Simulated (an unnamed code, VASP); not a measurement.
H2: VASP beside the unnamed code

```
CELL_PARAMETERS angstrom
9.00000 0.00000 0.00000
0.00000 9.50000 0.00000
0.00000 0.00000 10.00000
ATOMIC_POSITIONS crystal
H 0.50000 0.50000 0.46293
H 0.50000 0.50000 0.53707
```

Alike in both runs: functional r2SCAN; k mesh 1 × 1 × 1; occupations fermi-dirac, width 0.05 eV; no spin polarisation.

The unnamed code relaxed the structure, and its values are those at the end. VASP's run is a single point on that final structure, the one shown.

|  | VASP | unnamed code |
| --- | --- | --- |
| version | VASP 6.6.1 | unnamed code |
| potentials or method | VASP PAW PBE potentials, release 64 (H) | plane waves, PAW |
| plane-wave cutoff (eV) | 520 | 517 |
| valence electrons in the cell | 2 | 2 |

The unnamed code gave:

| Property | Result |
| --- | --- |
| rms of the force components (eV/Å) | 0.004 |

Task: Estimate VASP's values.

Result: rms of the force components (eV/Å): 0.002.

Caveats: the PAW data sets were made with another functional, which shifts forces and pressure a little (VASP). r2SCAN opens gaps a little over a GGA but as a rule still falls short of measured ones.
